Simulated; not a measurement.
# How the conductance of Hf/AlN/Mg changes with thickness

Wanted: T(E), the conductance and its decay constant for Hf/AlN/Mg. The lower electrode is Hf hcp(0001), the upper one Mg hcp(0001); the barrier is AlN zinc blende(111) (whole bilayers). In the first transport cell, after relaxation, the nearest pair of electrode and barrier is Hf–N at 2.10 Å, along the normal, at the lower face and Mg–Al at 3.17 Å, at a slant, at the upper one. All share a net of side 3.2 Å, which strains the lower electrode by +0.0 %, the upper one by +0.3 % and the barrier by +2.9 %, against typed lattice constants near PBE's. The first steps treat the bulk electrodes alone.

Method: PBE DFT, plane waves, PAW files, in the first sound run; inputs show where later runs differ.

## Step 1: Set-up

The structure is hexagonal, space group P6_3/mmc (No. 194). Conventional cell: a = 3.200 Å, b = 3.200 Å, c = 5.050 Å, α = 90.00°, β = 90.00°, γ = 120.00°. Nearest to Hf lie 12 Hf at 3.13 to 3.20 Å.

## Step 2: The strained electrode, electrode Hf hcp(0001)

The electrode is held to the junction's net and relaxed along the normal; its spacing is used for the ideal lead layers.

Contents of input.yaml:

```yaml
crystal:
  lattice:
    - [3.2, 0.0, 0.0]
    - [-1.6, 2.7712812921, 0.0]
    - [0.0, 0.0, 5.05]
  atoms:
    - { symbol: Hf, position: [0.0, 0.0, 0.0] }
    - { symbol: Hf, position: [0.3333333333, 0.6666666667, 0.5] }
kpoints:
  mp_grid: { grid: [12, 12, 6] }
scf:
  occupations: { method: fermi_dirac, width: 0.1 }
  max_iter: 150
hamiltonian:
  xc: pbe
relax:
  f_tol: 0.01
  max_steps: 40
  cell: { fix: [a, b, angles] }
```

Started as:

```console
$ dft run input.yaml --threads 4 --pin off --max-ram 12288MiB --backend cpu --events-out ev --progress --plain --runs-dir out
```

Numbers of over 12 decimals in the logs are rounded to 6 here.

Output:

```text
Engine: dft, aarch64-unknown-linux-gnu
Pseudopotentials: kind: paw
Pseudopotential: Hf, paw, valence charge 26, recommended cutoff 420 eV (normal), Hf.paw
Functional definition: PBE
  parameter kappa = 0.804
  parameter beta = 0.066725
  exchange = pbe_x(kappa = kappa, mu = beta*pi^2/3)
  correlation = pbe_c(beta = beta)
Crystal: 2 atoms, lattice volume = 44.784 Å³
Basis set: ecut = 420 eV, 881 PW (Γ), exchange–correlation on 48×48×72 points (8 copies of the dense FFT grid, shifted against one another)
Bands: 32, of which v1, the nominal top of the filled ones, is band 26 counted from 1 (25 counted from 0)
Symmetry: 24 space group operations
Space group: P63/mmc (ITA 194), of the structure as read, at distance tolerance 3.6e-5 Å
k-points: 76 of 864
Non-local potential: Hf, projectors of the file, l = 0: 3, l = 1: 2, l = 2: 2, l = 3: 3
PAW form: soft (Blöchl's): semilocal exchange-correlation on the pseudo side does not see the compensation charge
PAW one-centre angular grid: Hf, 590 points (default); XC on 64 Gauss nodes
Initial density: superposition of atomic densities (neutral atoms: chi_scale 0, normalization atom), corrected by the library's trained network
Initial wavefunctions: pseudopotential atomic-orbital guess
Functional: x = pbe(κ = 0.804, μ = 0.219515), c = pbe(β = 0.066725)
SCF iter   1: F=—  HF=-31442.749133 eV  |F-HF|=—  |Δ(HF+E_count)|=         —  Δρ=2.87e-3  dr2=1.78e-3  ethr=1.77e-3  ⟨swp⟩=4.4  Hψ=7972  notcnv=0
preconditioner: auto → Kerker (q_TF=auto, 2.797 Å⁻¹)  [metal: Δε(μ)=0.018 eV  Ē_g=17.571 eV  σ=0.100 eV  W_gap=0.04  n_scr=22 (ndim 8)  ℏωp=38.4 eV  f_vac=0.000  D(μ)=1.67/eV (n_scr^D=22)]
SCF iter   2: F=—  HF=-31442.749448 eV  |F-HF|=—  |Δ(HF+E_count)|=   3.15e-4  Δρ=1.81e-3  dr2=7.81e-4  ethr=3.42e-6  ⟨swp⟩=2.5  Hψ=4708  notcnv=0
SCF iter   3: F=—  HF=-31442.749669 eV  |F-HF|=—  |Δ(HF+E_count)|=   2.21e-4  Δρ=2.84e-4  dr2=3.23e-5  ethr=1.50e-6  ⟨swp⟩=3.0  Hψ=4403  notcnv=0
SCF iter   4: F=—  HF=-31442.749681 eV  |F-HF|=—  |Δ(HF+E_count)|=   1.18e-5  Δρ=1.54e-4  dr2=5.83e-6  ethr=6.21e-8  ⟨swp⟩=2.0  Hψ=4426  notcnv=0
SCF iter   5: F=—  HF=-31442.749679 eV  |F-HF|=—  |Δ(HF+E_count)|=   1.84e-6  Δρ=5.31e-5  dr2=6.90e-7  ethr=1.12e-8  ⟨swp⟩=2.1  Hψ=3829  notcnv=0
SCF iter   6: F=-31442.749679 eV  HF=-31442.749679 eV  |F-HF|=1.10e-8  |Δ(HF+E_count)|=   4.38e-7  Δρ=1.28e-5  dr2=3.77e-8  ethr=1.92e-10  ⟨swp⟩=5.3  Hψ=10578  notcnv=0
SCF 1 converged in 6 iterations: F = -31442.749679 eV  dr2 = 3.77e-8
  greatest PAW one-centre occupation: 0.998 electrons in one spin orbital (limit 2), on the Hf atom at site 1 (counted from 0), in its partial waves of l = 0
relax step   1: F+E_penalty+E_count = -31442.74967924 eV  Δ(F+E_penalty+E_count) = +0.000e0 eV  max|allowed force component| = 9.252e-17 eV/Å  Δτ_max = 0.0000 Å  P = +0.786 GPa  Ω = 44.784 Å³  fix = [a, b, alpha, beta, gamma]  reactions: a +0.630, b +0.630 GPa  (6 SCF iters, dr2 threshold 1.00e-7 eV, accepted)
Crystal: 2 atoms, lattice volume = 45.238 Å³
Initial density: handed on by an earlier stage of this run
Initial wavefunctions: those handed on with the density
iter 1 solved again at ethr=5.20e-8 eV; its pass at ethr=3.10e-3 eV (dr2=2.70e-5 eV) is discarded
SCF iter   1: F=—  HF=-31442.749828 eV  |F-HF|=—  |Δ(HF+E_count)|=         —  Δρ=4.53e-4  dr2=4.17e-5  ethr=5.20e-8  ⟨swp⟩=3.0  Hψ=13024  notcnv=0
preconditioner: auto → Kerker (q_TF=auto, 2.792 Å⁻¹)  [metal: Δε(μ)=0.026 eV  Ē_g=17.573 eV  σ=0.100 eV  W_gap=0.07  n_scr=22 (ndim 8)  ℏωp=38.2 eV  f_vac=0.000  D(μ)=1.68/eV (n_scr^D=22)]
SCF iter   2: F=—  HF=-31442.749853 eV  |F-HF|=—  |Δ(HF+E_count)|=   2.49e-5  Δρ=2.52e-4  dr2=1.63e-5  ethr=5.20e-8  ⟨swp⟩=2.0  Hψ=4368  notcnv=0
SCF iter   3: F=—  HF=-31442.749853 eV  |F-HF|=—  |Δ(HF+E_count)|=   7.51e-8  Δρ=9.55e-5  dr2=3.56e-6  ethr=3.13e-8  ⟨swp⟩=2.0  Hψ=3616  notcnv=0
SCF iter   4: F=—  HF=-31442.749852 eV  |F-HF|=—  |Δ(HF+E_count)|=   1.29e-6  Δρ=4.03e-5  dr2=5.27e-7  ethr=6.84e-9  ⟨swp⟩=2.0  Hψ=4415  notcnv=0
SCF iter   5: F=-31442.749851 eV  HF=-31442.749851 eV  |F-HF|=2.09e-8  |Δ(HF+E_count)|=   2.31e-7  Δρ=6.72e-6  dr2=1.98e-8  ethr=3.85e-10  ⟨swp⟩=4.6  Hψ=9302  notcnv=0
SCF 2 converged in 5 iterations: F = -31442.749851 eV  dr2 = 1.98e-8
relax step   2: F+E_penalty+E_count = -31442.74985133 eV  Δ(F+E_penalty+E_count) = -1.721e-4 eV  max|allowed force component| = 3.024e-16 eV/Å  Δτ_max = 0.0000 Å  P = -0.328 GPa  Ω = 45.238 Å³  energy of the carried Pulay correction = -1.263e-4 eV  fix = [a, b, alpha, beta, gamma]  reactions: a -0.056, b -0.056 GPa  (5 SCF iters, dr2 threshold 2.00e-7 eV, accepted)
Crystal: 2 atoms, lattice volume = 45.037 Å³
iter 1 solved again at ethr=7.84e-9 eV; its pass at ethr=3.10e-3 eV (dr2=4.08e-6 eV) is discarded
SCF iter   1: F=—  HF=-31442.750436 eV  |F-HF|=—  |Δ(HF+E_count)|=         —  Δρ=2.01e-4  dr2=8.14e-6  ethr=7.84e-9  ⟨swp⟩=3.1  Hψ=12939  notcnv=0
preconditioner: auto → Kerker (q_TF=auto, 2.794 Å⁻¹)  [metal: Δε(μ)=0.005 eV  Ē_g=17.571 eV  σ=0.100 eV  W_gap=0.01  n_scr=22 (ndim 8)  ℏωp=38.3 eV  f_vac=0.000  D(μ)=1.68/eV (n_scr^D=22)]
SCF iter   2: F=—  HF=-31442.750464 eV  |F-HF|=—  |Δ(HF+E_count)|=   2.85e-5  Δρ=1.13e-4  dr2=3.21e-6  ethr=7.84e-9  ⟨swp⟩=2.0  Hψ=4403  notcnv=0
SCF iter   3: F=—  HF=-31442.750465 eV  |F-HF|=—  |Δ(HF+E_count)|=   1.00e-7  Δρ=4.41e-5  dr2=7.31e-7  ethr=6.17e-9  ⟨swp⟩=2.0  Hψ=3580  notcnv=0
SCF iter   4: F=-31442.750464 eV  HF=-31442.750464 eV  |F-HF|=7.20e-8  |Δ(HF+E_count)|=   2.14e-7  Δρ=1.82e-5  dr2=1.01e-7  ethr=3.85e-10  ⟨swp⟩=3.3  Hψ=10914  notcnv=0
SCF 3 converged in 4 iterations: F = -31442.750464 eV  dr2 = 1.01e-7
relax step   3: F+E_penalty+E_count = -31442.75046423 eV  Δ(F+E_penalty+E_count) = -6.129e-4 eV  max|allowed force component| = 3.140e-16 eV/Å  Δτ_max = 0.0000 Å  P = +0.157 GPa  Ω = 45.037 Å³  energy of the carried Pulay correction = -7.058e-5 eV  fix = [a, b, alpha, beta, gamma]  reactions: a +0.242, b +0.242 GPa  (4 SCF iters, dr2 threshold 2.00e-7 eV, accepted)
Initial wavefunctions: pseudopotential atomic-orbital guess (no wavefunctions were taken with the density)
iter 1 solved again at ethr=3.30e-9 eV; its pass at ethr=3.10e-3 eV (dr2=1.72e-6 eV) is discarded
SCF iter   1: F=—  HF=-31442.750504 eV  |F-HF|=—  |Δ(HF+E_count)|=         —  Δρ=1.98e-5  dr2=1.04e-7  ethr=3.30e-9  ⟨swp⟩=4.1  Hψ=16651  notcnv=0
preconditioner: auto → Kerker (q_TF=auto, 2.794 Å⁻¹)  [metal: Δε(μ)=0.005 eV  Ē_g=17.574 eV  σ=0.100 eV  W_gap=0.01  n_scr=22 (ndim 8)  ℏωp=38.3 eV  f_vac=0.000  D(μ)=1.68/eV (n_scr^D=22)]
SCF iter   2: F=—  HF=-31442.750534 eV  |F-HF|=—  |Δ(HF+E_count)|=   2.99e-5  Δρ=1.29e-5  dr2=5.53e-8  ethr=1.99e-10  ⟨swp⟩=2.1  Hψ=3772  notcnv=0
SCF iter   3: F=—  HF=-31442.750534 eV  |F-HF|=—  |Δ(HF+E_count)|=   9.21e-9  Δρ=4.68e-6  dr2=9.92e-9  ethr=1.06e-10  ⟨swp⟩=2.0  Hψ=4414  notcnv=0
SCF iter   4: F=—  HF=-31442.750534 eV  |F-HF|=—  |Δ(HF+E_count)|=   1.68e-9  Δρ=1.97e-6  dr2=1.82e-9  ethr=1.91e-11  ⟨swp⟩=2.0  Hψ=4404  notcnv=0
SCF iter   5: F=—  HF=-31442.750534 eV  |F-HF|=—  |Δ(HF+E_count)|=  3.67e-10  Δρ=4.01e-7  dr2=1.03e-10  ethr=3.51e-12  ⟨swp⟩=2.1  Hψ=3846  notcnv=0
SCF iter   6: F=-31442.750534 eV  HF=-31442.750534 eV  |F-HF|=7.28e-12  |Δ(HF+E_count)|=  1.46e-11  Δρ=1.01e-7  dr2=5.14e-12  ethr=1.00e-12  ⟨swp⟩=6.6  Hψ=12253  notcnv=0
SCF 4 converged in 6 iterations: F = -31442.750534 eV  dr2 = 5.14e-12
relax step   4: F+E_penalty+E_count = -31442.75053402 eV  Δ(F+E_penalty+E_count) = -6.979e-5 eV  max|allowed force component| = 3.140e-16 eV/Å  Δτ_max = 0.0000 Å  P = +0.158 GPa  Ω = 45.037 Å³  fix = [a, b, alpha, beta, gamma]  reactions: a +0.242, b +0.242 GPa  stress off target by 1.15e-2 GPa on what of the cell is left free  SCF on the basis re-selected at this cell (its energy is not comparable with the rows above)  (6 SCF iters)
basis re-selected at this cell: Δ(F+E_penalty+E_count) = -6.979e-5 eV, ΔP = +0.000 GPa vs the last step (what re-selecting the basis moved, of the pressure what is left beyond the Pulay correction that the steps carried, after the strain that the cell walked since its last selection, with what the two solves' SCF thresholds leave and, on support functions, any second-order correction that the steps lacked; it is no m [...]
SCF converged after 6 iterations
Free energy (F): -31442.750534 eV
Harris-Foulkes:  -31442.750534 eV  (|F-HF|=7.28e-12)
Internal energy: -31442.693174 eV  (E = F + TS)
E sigma→0 (E₀):  -31442.721854 eV
Entropy (-TS):   -0.057360 eV (-28.680 meV/atom)
Fermi energy:    19.748150 eV
--- Per-component energies (eV) ---
  E_band       = 64.522439
  E_kinetic    = 848.030164
  E_local      = -10177.103740  (includes V_loc(G=0)·N_el)
  E_nonlocal   = -2488.740520
  E_hartree    = 4785.324375
  E_xc         = -600.155202
  E_vxc        = -532.288774  (∫ρ·V_xc dr)
  E_paw        = -13855.542148  (= ΣΔE_a)
  E_vpaw       = 2843.976459  (= ΣTr[D̂ρ^β])
  E_aug_tail   = -0.000002  (compensation charges beyond the density's cutoff)
  E_ewald      = -9954.506100
  E_smearing   = -0.057360  (= −TS)
  E_closure    = -0.000000  (closes the sum)
  Σ components = -31442.750534   (vs F -31442.750534, Δ=0.00e0)
--- Forces (eV/Å), atoms counted from 1 ---
  atom   1  Hf     0.00000000     0.00000000    -0.00000000
  atom   2  Hf     0.00000000    -0.00000000     0.00000000
  max |Σ_I F_I| component: 5.55e-17 eV/Å
--- Stress (GPa, compression-positive) ---
        0.242499       0.000000       0.000000
        0.000000       0.242499       0.000000
        0.000000       0.000000      -0.011534
  P = ⅓ Tr σ = 0.1578 GPa (1.578 kbar)
--- Relaxed structure (3 steps of the walk, 3 accepted, 1 SCFs on fresh bases) ---
  F+E_penalty+E_count = -31442.75053402 eV   max|allowed force component| = 3.140e-16 eV/Å   (the final SCF, on the basis selected at the relaxed cell)
  cell:  # Å, volume = 45.0373 Å³
    - [3.200000, 0, 0]
    - [-1.600000, 2.771281, 0]
    - [0, 0, 5.078579]
  atoms:
    - { symbol: Hf, position: [9.251858539620026e-18, -5.0885221963063406e-17, 0] }
    - { symbol: Hf, position: [0.333333, 0.666667, 0.500000] }
```

Elapsed: 5.2 s, on 4 threads of Arm Neoverse V2, shared host; peak memory 0.39 GiB; 17 s of CPU time.

Step by step:

```csv
step,energy less that of the first step (eV),largest force component (eV/Å),pressure (GPa),volume (Å³)
1,0.0000,0.0000,0.79,44.78
2,-0.0002,0.0000,-0.33,45.24
3,-0.0008,0.0000,0.16,45.04
4*,-0.0009,0.0000,0.16,45.04
```

Relaxation steps marked * repeat the geometry before them on a plane-wave basis chosen anew for their cell, so energy and pressure can jump there.

Forces are held to the 24 operations that the run works with; a distortion that breaks them can't arise in this run.

```csv
"conventional cell, symmetrised",before,after,change
a (Å),3.200,3.200,-0.0 %
b (Å),3.200,3.200,-0.0 %
c (Å),5.050,5.079,+0.6 %
volume (Å³/atom),22.39,22.52,+0.6 %
```

Final coordinates:

```
Hf
1.0
     3.20000    0.00000    0.00000
    -1.60000    2.77128    0.00000
     0.00000    0.00000    5.07858
Hf
2
Direct
  0.00000 0.00000 0.00000
  0.33333 0.66667 0.50000
```

Numbers from this step:

| Quantity | Value |
| --- | --- |
| free energy | -31442.7505 eV |
| Fermi energy | 19.75 eV |
| pressure | 0.1578 GPa |

## Step 3: The strained electrode, electrode Mg hcp(0001)

System of this step: Mg. The structure is hexagonal, space group P6_3/mmc (No. 194). The conventional cell has a = 3.200 Å, b = 3.200 Å, c = 5.179 Å, α = 90.00°, β = 90.00°, γ = 120.00°. Nearest to Mg lie 12 Mg at 3.18 to 3.20 Å.

The electrode is held to the junction's net and relaxed along the normal; its spacing is used for the ideal lead layers.

input.yaml, the sections that differ from step 2:

```yaml
crystal:
  lattice:
    - [3.2, 0.0, 0.0]
    - [-1.6, 2.7712812921, 0.0]
    - [0.0, 0.0, 5.1786112853]
  atoms:
    - { symbol: Mg, position: [0.0, 0.0, 0.0] }
    - { symbol: Mg, position: [0.3333333333, 0.6666666667, 0.5] }
# kpoints, scf, hamiltonian, relax: as in step 2
```

Output:

```text
[...]
Crystal: 2 atoms, lattice volume = 45.924 Å³
Basis set: ecut = 420 eV, 917 PW (Γ), exchange–correlation on 48×48×72 points (8 copies of the dense FFT grid, shifted against one another)
Bands: 14, of which v1, the nominal top of the filled ones, is band 10 counted from 1 (9 counted from 0)
Symmetry: 24 space group operations
[...]
k-points: 76 of 864
[...]
SCF iter   1: F=—  HF=-3847.622936 eV  |F-HF|=—  |Δ(HF+E_count)|=         —  Δρ=8.75e-4  dr2=4.11e-4  ethr=1.77e-3  ⟨swp⟩=5.0  Hψ=5345  notcnv=0
[...]
SCF iter   6: F=-3847.622552 eV  HF=-3847.622552 eV  |F-HF|=3.83e-9  |Δ(HF+E_count)|=   6.27e-9  Δρ=3.73e-6  dr2=2.51e-9  ethr=3.67e-11  ⟨swp⟩=1.9  Hψ=3329  notcnv=0
SCF 1 converged in 6 iterations: F = -3847.622552 eV  dr2 = 2.51e-9
[...]
relax step   1: F+E_penalty+E_count = -3847.62255170 eV  Δ(F+E_penalty+E_count) = +0.000e0 eV  max|allowed force component| = 6.939e-18 eV/Å  Δτ_max = 0.0000 Å  P = +0.009 GPa  Ω = 45.924 Å³  fix = [a, b, alpha, beta, gamma]  reactions: a +0.129, b +0.129 GPa  (6 SCF iters, dr2 threshold 1.00e-7 eV, accepted)
Crystal: 2 atoms, lattice volume = 45.825 Å³
[...]
SCF iter   2: F=-3847.622645 eV  HF=-3847.622645 eV  |F-HF|=1.29e-7  |Δ(HF+E_count)|=   1.03e-5  Δρ=1.50e-5  dr2=1.31e-7  ethr=6.71e-10  ⟨swp⟩=3.7  Hψ=3563  notcnv=0
SCF 2 converged in 2 iterations: F = -3847.622645 eV  dr2 = 1.31e-7
relax step   2: F+E_penalty+E_count = -3847.62264534 eV  Δ(F+E_penalty+E_count) = -9.364e-5 eV  max|allowed force component| = 6.476e-17 eV/Å  Δτ_max = 0.0000 Å  P = +0.087 GPa  Ω = 45.825 Å³  energy of the carried Pulay correction = +1.953e-6 eV  fix = [a, b, alpha, beta, gamma]  reactions: a +0.163, b +0.163 GPa  (2 SCF iters, dr2 threshold 1.34e-7 eV, accepted)
Crystal: 2 atoms, lattice volume = 45.787 Å³
[...]
SCF iter   3: F=-3847.622653 eV  HF=-3847.622653 eV  |F-HF|=6.46e-11  |Δ(HF+E_count)|=   8.93e-8  Δρ=7.78e-7  dr2=2.71e-10  ethr=4.98e-11  ⟨swp⟩=3.1  Hψ=4127  notcnv=0
SCF 3 converged in 3 iterations: F = -3847.622653 eV  dr2 = 2.71e-10
relax step   3: F+E_penalty+E_count = -3847.62265322 eV  Δ(F+E_penalty+E_count) = -7.884e-6 eV  max|allowed force component| = 3.701e-17 eV/Å  Δτ_max = 0.0000 Å  P = +0.118 GPa  Ω = 45.787 Å³  energy of the carried Pulay correction = +2.685e-6 eV  fix = [a, b, alpha, beta, gamma]  reactions: a +0.176, b +0.176 GPa  (3 SCF iters, dr2 threshold 9.96e-9 eV, accepted)
[...]
SCF iter   3: F=-3847.622650 eV  HF=-3847.622650 eV  |F-HF|=2.41e-11  |Δ(HF+E_count)|=  3.73e-11  Δρ=3.48e-7  dr2=1.26e-11  ethr=1.00e-12  ⟨swp⟩=5.0  Hψ=3876  notcnv=0
SCF 4 converged in 3 iterations: F = -3847.622650 eV  dr2 = 1.26e-11
relax step   4: F+E_penalty+E_count = -3847.62264996 eV  Δ(F+E_penalty+E_count) = +3.262e-6 eV  max|allowed force component| = 3.701e-17 eV/Å  Δτ_max = 0.0000 Å  P = +0.118 GPa  Ω = 45.787 Å³  fix = [a, b, alpha, beta, gamma]  reactions: a +0.176, b +0.176 GPa  stress off target by 1.22e-3 GPa on what of the cell is left free  SCF on the basis re-selected at this cell (its energy is not comparable with the rows above)  (3 SCF iters)
basis re-selected at this cell: Δ(F+E_penalty+E_count) = +3.262e-6 eV, ΔP = +0.000 GPa vs the last step (what re-selecting the basis moved, of the pressure what is left beyond the Pulay correction that the steps carried, after the strain that the cell walked since its last selection, with what the two solves' SCF thresholds leave and, on support functions, any second-order correction that the steps lacked; it is no m [...]
SCF converged after 3 iterations
Free energy (F): -3847.622650 eV
[...]
Internal energy: -3847.596116 eV  (E = F + TS)
E sigma→0 (E₀):  -3847.609383 eV
Entropy (-TS):   -0.026534 eV (-13.267 meV/atom)
Fermi energy:    5.644909 eV
[...]
--- Stress (GPa, compression-positive) ---
        0.176127       0.000000       0.000000
        0.000000       0.176127      -0.000000
        0.000000      -0.000000       0.001219
  P = ⅓ Tr σ = 0.1178 GPa (1.178 kbar)
--- Relaxed structure (3 steps of the walk, 3 accepted, 1 SCFs on fresh bases) ---
[...]
cell:  # Å, volume = 45.7872 Å³
    - [3.200000, 0, 0]
    - [-1.600000, 2.771281, 0]
    - [0, 0, 5.163137]
  atoms:
    - { symbol: Mg, position: [9.251858539620026e-18, -5.0885221963063406e-17, 0] }
    - { symbol: Mg, position: [0.333333, 0.666667, 0.500000] }
```

It took 1.8 s on 4 threads; peak memory 0.31 GiB.

Step by step:

```csv
step,energy less that of the first step (eV),largest force component (eV/Å),pressure (GPa),volume (Å³)
1,0.0000,0.0000,0.01,45.92
2,-0.0001,0.0000,0.09,45.82
3,-0.0001,0.0000,0.12,45.79
4*,-0.0001,0.0000,0.12,45.79
```

Relaxation steps marked * repeat the geometry before them on a plane-wave basis chosen anew for their cell, so energy and pressure can jump there.

Forces are held to the 24 operations that the run works with; a distortion that breaks them can't arise in this run.

```csv
"conventional cell, symmetrised",before,after,change
a (Å),3.200,3.200,-0.0 %
b (Å),3.200,3.200,-0.0 %
c (Å),5.179,5.163,-0.3 %
volume (Å³/atom),22.96,22.89,-0.3 %
```

The relaxed structure:

```xyz
2
Lattice="3.2000 0.0000 0.0000 -1.6000 2.7713 0.0000 0.0000 0.0000 5.1631" Properties=species:S:1:pos:R:3 pbc="T T T"
Mg    0.0000    0.0000    0.0000
Mg    0.0000    1.8475    2.5816
```

Numbers from this step:

* free energy: -3847.6226 eV
* Fermi energy: 5.645 eV
* pressure: 0.1178 GPa

(Part 1 of 6 ends here.)

[Logs are printed without paths, hosts, clocks, repeated set-up lines and the standing remarks that a program may print on its own settings, such as how far it seeks lower states.]

[Hosts, paths, dates, database ids (printed as entryN), source tags and the programs' standing remarks are cut or masked in the printed files.]
